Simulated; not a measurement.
Computed with an electronic-structure code, DFT PBE, scalar-relativistic, plane waves, PAW. All cells share a 420 eV cutoff and Γ-centred k meshes spaced about 0.3 Å⁻¹ or finer (0.25 for metals, 2π included). No spin polarisation.

Temperature and zero-point effects are left out.

Two forms of KIr4 were relaxed alike.

A.

```
CELL_PARAMETERS angstrom
1.38158 0.79766 12.41342
-1.38158 0.79766 12.41342
0.00000 -1.59531 12.41342
ATOMIC_POSITIONS crystal
K 0.00000 0.00000 0.00000
Ir 0.58881 0.58881 0.58881
Ir 0.19642 0.19642 0.19642
Ir 0.80358 0.80358 0.80358
Ir 0.41119 0.41119 0.41119
```

B.

```
CELL_PARAMETERS angstrom
-1.35617 4.04404 4.14339
1.35617 -4.04404 4.14339
1.35617 4.04404 -4.14339
ATOMIC_POSITIONS crystal
K 0.00000 0.00000 0.00000
Ir 0.80673 0.65175 0.15497
Ir 0.50322 0.34825 0.15497
Ir 0.19328 0.34825 0.84503
Ir 0.49678 0.65175 0.84503
```

Question: Which is lower in energy, and by how much?

Answer: They are level within the accuracy (5 meV/atom apart, with B the lower in these runs). A has space group R-3m (No. 166), 16.4 Å³/atom and no gap on its mesh; B has space group Immm (No. 71), 18.2 Å³/atom and no gap. Counting all near atoms (those within 1.25 times the shortest distance at each site; a plus sign parts nearer from farther groups; a slash parts the counts of unlike sites), A has K 6+6, Ir 12/9+3 and B has K 2+12, Ir 6. Even the lower one lies +0.42 eV/atom against the reference forms of the elements (uncorrected), so neither is stable at this level. In A, around K lie 6 K at 2.76 Å and 6 Ir at 3.31 Å; Ir on its first site has 9 Ir at 2.72–2.76 Å and 3 K at 3.31 Å; Ir on its second site is surrounded by 12 Ir at 2.72–2.76 Å. In B, K has 2 K at 2.71 Å, 4 Ir at 3.15 Å and 8 Ir at 3.35 Å; around Ir lie 6 Ir at 2.51–2.71 Å, 1 K at 3.15 Å and 2 K at 3.35 Å. Both come from trial cells of a structure search.

The k mesh leaves some 4 meV/atom of noise in the energy of each metallic cell. These runs have no spin–orbit coupling, which can matter for Ir. Trial moments fell under 0.15 μB along the way in R-3m and Immm; another start might hold them. With atoms moved at random, B came back. A had no clear such test and can be a saddle point.

Wall time of the runs, where recorded: PBE single point (2 runs, 5 atoms), 39 to 40 s each on one thread; PBE cell relaxation (2 runs, 5 atoms), 4.2 min each on one thread; PBE phonon run, 13 min on 3 threads. They ran on Arm Neoverse V1. Launch command of the longest: `dft run input.yaml --threads 3 --pin off --max-ram 7680MiB --backend cpu --events-out ev --progress --plain --runs-dir out`. Each time covers all that its run computed. The hosts were shared, and the program was a development build.
